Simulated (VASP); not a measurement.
# HfO₂: relaxation of the cell

HfO₂, P4_2/nmc (no. 137), 6 atoms in the cell. LDA; PAW potentials Hf_pv, O (LDA set).

The cell is changed on purpose: volume scaled by 1.03.

What the run is for: cell; Relaxation passes: 3.

## Input

INCAR.step1:
```
SYSTEM = HfO2
ALGO     = Normal         ! electronic algorithm
EDIFF    = 1E-7           ! SCF threshold, eV
EDIFFG   = -0.002         ! ionic threshold
EFERMI   = MIDGAP       
ENCUT    = 840            ! plane-wave cutoff, eV
GGA      = CA             ! functional
GGA_COMPAT= .FALSE.      
IBRION   = 2              ! ionic algorithm
ISIF     = 3              ! what is computed and relaxed
ISMEAR   = 0              ! smearing method
KPAR     = 2            
LASPH    = .TRUE.         ! aspherical terms in the spheres
LCHARG   = .FALSE.        ! write CHGCAR
LREAL    = .FALSE.        ! projectors in reciprocal space
LWAVE    = .FALSE.        ! write WAVECAR
NELM     = 120            ! most SCF steps
NELMIN   = 4            
NSW      = 80             ! ionic steps
POTIM    = 0.5            ! step
PREC     = Accurate       ! precision mode
SIGMA    = 0.03           ! smearing width, eV
```

INCAR.step4, as INCAR.step1 but for:
```
- EDIFFG = -0.002
- IBRION = 2
- ISIF = 3
- NELMIN = 4
- NSW = 80
- POTIM = 0.5
+ ISIF = 2
```

KPOINTS:
```
Automatic mesh
0
Gamma
  8 8 6
  0 0 0
```

POSCAR.step1:
```
HfO2
1.0
    3.5932495353      0.0000000000      0.0000000000
    0.0000000000      3.5932495353      0.0000000000
    0.0000000000      0.0000000000      5.2230710871
Hf O
2 4
Direct
    0.0000000000      0.0000000000      0.0000000000
    0.5000000000      0.5000000000      0.5000000000
    0.0000000000      0.5000000000      0.1972078800
    0.5000000000      0.0000000000      0.3027921200
    0.5000000000      0.0000000000      0.8027921200
    0.0000000000      0.5000000000      0.6972078800
```

Commands (each step's output is kept before the next begins):
```
cat potpaw_LDA.64/Hf_pv/POTCAR potpaw_LDA.64/O/POTCAR > POTCAR
cp INCAR.step1 INCAR
cp POSCAR.step1 POSCAR
mpirun -np 2 vasp_std > vasp.out
cp CONTCAR POSCAR
mpirun -np 2 vasp_std > vasp.out
cp CONTCAR POSCAR
mpirun -np 2 vasp_std > vasp.out
cp CONTCAR POSCAR
cp INCAR.step4 INCAR
mpirun -np 2 vasp_std > vasp.out
```

## Result

- Volume (A^3): 63.058
- Pressure left (GPa): 0.02
- Ionic steps: 26
- SCF steps in all: 213

Ionic steps (each pass sets up its plane waves anew for its first cell):

| Pass | Step | Energy (eV) | Largest force (eV/A) | Volume (A^3/atom) | Pressure (GPa) | SCF steps |
|---|---|---|---|---|---|---|
| 1 | 1 | -66.10051 | 0.1610 | 11.2396 | -14.27 | 14 |
| 1 | 2 | -65.75936 | 0.8559 | 9.6890 | 31.40 | 18 |
| 1 | 3 | -66.27487 | 0.1638 | 10.6382 | -0.54 | 14 |
| 1 | 4 | -66.27501 | 0.1726 | 10.6238 | -0.19 | 8 |
| 1 | 5 | -66.27496 | 0.1799 | 10.6117 | 0.14 | 8 |
| 1 | 6 | -66.28100 | 0.1596 | 10.5888 | 0.21 | 8 |
| 1 | 7 | -66.28648 | 0.1150 | 10.5348 | 0.43 | 9 |
| 1 | 8 | -66.29053 | 0.0595 | 10.5436 | -0.23 | 8 |
| 1 | 9 | -66.29211 | 0.0065 | 10.5525 | -0.85 | 8 |
| 1 | 10 | -66.29261 | 0.0104 | 10.4975 | 0.48 | 8 |
| 1 | 17 | -66.29286 | 0.0011 | 10.5140 | -0.02 | 5 |
| 2 | 18 | -66.29090 | 0.0010 | 10.5140 | -0.07 | 14 |
| 2 | 19 | -66.29090 | 0.0040 | 10.5068 | 0.08 | 5 |
| 2 | 20 | -66.29090 | 0.0023 | 10.5110 | 0.00 | 5 |
| 2 | 21 | -66.29090 | 0.0022 | 10.5111 | -0.01 | 4 |
| 2 | 22 | -66.29090 | 0.0019 | 10.5107 | -0.01 | 4 |
| 3 | 23 | -66.29089 | 0.0021 | 10.5107 | -0.01 | 14 |
| 3 | 24 | -66.29089 | 0.0023 | 10.5094 | 0.02 | 5 |
| 3 | 25 | -66.29089 | 0.0023 | 10.5096 | 0.02 | 4 |
| 3 | 26 | -66.29089 | 0.0019 | 10.5096 | 0.02 | 4 |

The volume after each pass is 10.5140, 10.5107, 10.5096 A^3/atom.

VASP 6.6.1 took 1381 s on 2 cores (Intel Xeon 6975P-C (Granite Rapids)), a shared host.
